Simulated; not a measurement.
Input and command of a calculation (plane waves; scalar-relativistic PAW potentials unless the input names others):

```yaml
crystal:
  lattice:
    - [2.2801048444, -5.8235840237, 0.0]
    - [2.2801048444, 5.8235840237, 0.0]
    - [0.0, 0.0, 3.7365817143]
  atoms:
    - { symbol: Bi, position: [0.5, 0.5, 0.5827863862] }
    - { symbol: F, position: [0.3799007639, 0.6200992361, 0.0320289533] }
    - { symbol: F, position: [0.6200992361, 0.3799007639, 0.0320289533] }
    - { symbol: F, position: [0.0, 0.0, 0.5990782126] }
basis:
  ecutwfc: 420
kpoints:
  mp_grid: { grid: [6, 6, 6] }
hamiltonian:
  xc: b3-lyp
scf:
  occupations: { method: gaussian, width: 0.02 }
  max_iter: 75
output:
  forces: true
  eigenvalues: true
  stress: true
relax:
  adjacent_minimum: "off"
  f_tol: 0.01
  max_steps: 80
  cell: { stress_tol: 0.05 }
```

```bash
dft run input.yaml --threads 1 --pin off --max-ram 2560MiB --backend cpu --events-out ev --progress --plain --runs-dir out
```

Task: What will the program do with this input?

Result: The program refuses it, because of an unknown functional (hamiltonian.xc: "pbe" → "b3-lyp"; the functional meant is spelt b3lyp). With the sound run's settings it is accepted.

Abridged log:
```
Error: YAML parse error: error: line 16 column 7: hamiltonian.xc: unknown variant `b3-lyp`, expected one of `lda`, `lda-pw`, `pw92`, `pbe`, `pbesol`, `rpbe`, `revpbe`, `blyp`, `pbe0`, `revpbe0`, `b3lyp`, `b3lyp5`, `hse06`, `wpbeh`, `hiss`, `lc_wpbe`, `cam_b3lyp`, `hf`, `r2scan`, `r2scanh`, `r2scan0`, `r2scan50`
  --> <input>:16:7
   |
14 |   mp_grid: { grid: [6, 6, 6] }
15 | hamiltonian:
16 |   xc: b3-lyp
   |       ^ hamiltonian.xc: unknown variant `b3-lyp`, expected one of `lda`, `lda-pw`, `pw92`, `pbe`, `pbesol`, `rpbe`, `revpbe`, `blyp`, `pbe0`, `revpbe0`, `b3lyp`, `b3lyp5`, `hse06`, `wpbeh`, `hiss`, `lc_wpbe`, `cam_b3lyp`, `hf`, `r2scan`, `r2scanh`, `r2scan0`, `r2scan50`
17 | scf:
18 |   occupations: { method: gaussian, width: 0.02 }
   |
```